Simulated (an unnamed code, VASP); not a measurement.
# Two plane-wave programs on TaC

The input INCAR:

```
PREC = Accurate
ENCUT = 520
EDIFF = 1E-7
ISMEAR = 1
SIGMA = 0.1
LREAL = F
LASPH = T
NELM = 100
ALGO = Fast
ISIF = 2
LWAVE = F
LCHARG = T
LDIPOL = T
IDIPOL = 3
DIPOL = 0.5 0.5 0.360
GGA = PE
LELF = T
LVHAR = T
LVACPOTAV = T
NBANDS = 40
```

The input KPOINTS:

```
regular mesh
0
Gamma
  10 10 1
```

POSCAR

```
TaC
1.0
    3.1646185137      0.0000000000      0.0000000000
    0.0000000000      3.1646185137      0.0000000000
    0.0000000000      0.0000000000     25.8578461265
Ta C
4 4
Direct
    0.0000000000      0.0000000000      0.2320378879
    0.5000000000      0.5000000000      0.3164455232
    0.0000000000      0.0000000000      0.4028829533
    0.5000000000      0.5000000000      0.4909162286
    0.5000000000      0.5000000000      0.2320378879
    0.0000000000      0.0000000000      0.3145144978
    0.5000000000      0.5000000000      0.4034780054
    0.0000000000      0.0000000000      0.4861306941
```

Input for the unnamed code:

```yaml
crystal:
  lattice:
    - [3.1646185137, 0.0, 0.0]
    - [0.0, 3.1646185137, 0.0]
    - [0.0, 0.0, 25.8578461265]
  atoms:
    - { symbol: Ta, position: [0.0, 0.0, 0.2320378879] }
    - { symbol: C, position: [0.5, 0.5, 0.2320378879] }
    - { symbol: Ta, position: [0.5, 0.5, 0.3164455232] }
    - { symbol: C, position: [0.0, 0.0, 0.3145144978] }
    - { symbol: Ta, position: [0.0, 0.0, 0.4028829533] }
    - { symbol: C, position: [0.5, 0.5, 0.4034780054] }
    - { symbol: Ta, position: [0.5, 0.5, 0.4909162286] }
    - { symbol: C, position: [0.0, 0.0, 0.4861306941] }
basis:
  ecutwfc: 420
kpoints:
  mp_grid: { grid: [10, 10, 1] }
hamiltonian:
  xc: pbe
  pseudopotentials: { kind: paw, paw: { folder: soft_1 } }
scf:
  occupations: { method: methfessel_paxton, width: 0.1 }
  n_extra_bands: 8
  max_iter: 160
output:
  forces: true
  eigenvalues: true
  write_density: true
  write_potential: true
  elf: true
  volumetric_format: npy
efield:
  axis: 3
  dipole_correction: true
```

Alike in both runs: task single point; functional PBE; k mesh 10 × 10 × 1; occupations methfessel-paxton of order 1, width 0.1 eV; no spin polarisation.

```csv
,VASP,unnamed code
version,VASP 6.6.1,unnamed code
potentials or method,"VASP PAW PBE potentials, release 64 (Ta_pv, C)","scalar-relativistic, plane waves, PAW"
plane-wave cutoff (eV),520,420
valence electrons in the cell,60,68
```

|  | VASP | unnamed code | unnamed code less VASP |
| --- | --- | --- | --- |
| gap on the k mesh at the Fermi level (eV) | none | none | - |
| rms of the force components (eV/Å) | 0.929 | 0.928 | -0.0009 |

A gap of «none» marks a metal or a gap that the smearing closes. The two sets of potentials don't hold the same shells in valence. The unnamed code warned: «xc_potential_rough_in_thin_density».

The runs have no spin-orbit coupling, so splittings on Ta are missing.

Run times:

- unnamed code: 4.7 s of wall time on 4 threads of an Intel Xeon 6975P-C (Granite Rapids), started by `dft run input.yaml --threads 4 --pin off --max-ram 10240MiB --backend cpu --events-out ev --progress --plain --runs-dir out`.

Each time is that of a single run on a shared host, so it is rough. A run may also have computed things that aren't shown. The unnamed code was a development build. These times show the scale of the cost.
